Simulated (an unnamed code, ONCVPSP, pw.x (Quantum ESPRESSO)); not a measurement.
# From atom to crystal: ONCV potential for hydrogen (H)

ONCVPSP 4.0.1.1 (patched build) input, shortened (lines: element, Z, core and valence counts, functional; n l f; lmax; l rc ep ncon nbas qcut; lloc lpopt rc5 dvloc0; l nproj debl; icmod fcfact rcfact), PBEsol, scalar-relativistic:

```
  H 1.00    0    1  -116133      upf
    1    0    1.00
    1
    0    1.50    0.00    4    9    7.10
    1    1.50    0.45    4    9    6.10
    4    5    1.25    4.00
    0    2    3.10
    1    3    3.30
    0    0.00    0.00
```

Atomic tests: cutoffs needed: 12 Ha and 17 Ha (the cutoffs (Ha) at which the residual kinetic energy of the hardest occupied pseudo-wave falls to 1 and 0.1 mHa per electron); ghost test: no bound ghost flagged; no localised positive-energy state flagged.

Crystal test: bcc H in pw.x 7.5, no spin, 18³ k-points, Fermi–Dirac smearing 0.01 Ry, cutoffs 40/160 Ry. The lattice is a test structure that the element need not adopt, and mesh and smearing are coarse.

pw.x input:

```
&control
  calculation='scf', prefix='x', pseudo_dir='./', outdir='./tmp', tstress=.true., disk_io='none'
/
&system
  ibrav=0, nat=1, ntyp=1, ecutwfc=40, ecutrho=160, nbnd=7,
  occupations='smearing', smearing='fd', degauss=0.01
/
&electrons
  conv_thr=1e-09, mixing_beta=0.4, electron_maxstep=70
/
ATOMIC_SPECIES
H 1.0 H.UPF
CELL_PARAMETERS angstrom
  -0.90623246 0.90623246 0.90623246
  0.90623246 -0.90623246 0.90623246
  0.90623246 0.90623246 -0.90623246
ATOMIC_POSITIONS crystal
H 0.0000 0.0000 0.0000
K_POINTS automatic
18 18 18 0 0 0
```

```bash
pw.x < H.scf.in > H.scf.out
```

How does the run end?

It converges; the pressure is 2.21 GPa against -2.42 GPa from all-electron LAPW. This is a poor potential for the solid. The log shows:

```
Message from routine setup:
     using ibrav=0 with symmetry is DISCOURAGED, use correct ibrav instead
     lattice parameter (alat)  =       2.9662  a.u.
     unit-cell volume          =      20.0898 (a.u.)^3
     number of electrons       =         1.00
     number of Kohn-Sham states=            7
     kinetic-energy cutoff     =      40.0000  Ry
     charge density cutoff     =     160.0000  Ry
     scf convergence threshold =      1.0E-09
     Exchange-correlation= PBESOL
     number of k points=   195  Fermi-Dirac smearing, width (Ry)=  0.0100
     iteration #  1     ecut=    40.00 Ry     beta= 0.40
     total energy              =      -1.06660817 Ry
     estimated scf accuracy    <       0.00000051 Ry
     iteration #  2     ecut=    40.00 Ry     beta= 0.40
     total energy              =      -1.06660862 Ry
     estimated scf accuracy    <       0.00000019 Ry
     iteration #  3     ecut=    40.00 Ry     beta= 0.40
     the Fermi energy is     3.9049 ev
!    total energy              =      -1.06660863 Ry
     estimated scf accuracy    <          2.3E-11 Ry
     smearing contrib. (-TS)   =      -0.00042777 Ry
     The total energy is F=E-TS. E is the sum of the following terms:
     one-electron contribution =       0.63933498 Ry
     hartree contribution      =       0.01567448 Ry
     xc contribution           =      -0.65865965 Ry
     ewald contribution        =      -1.06253068 Ry
     convergence has been achieved in   3 iterations
          total   stress  (Ry/bohr**3)                   (kbar)     P=       22.07
     Message from routine punch:
     Nothing written, as per user request (disk_io='none')
```

Time and hardware: one of the runs behind this, made with ONCVPSP, took 3.4 s on one thread of Arm Neoverse N1. Command: `oncvpsp.x < H.dat > H.out`. The machine was shared with other jobs.
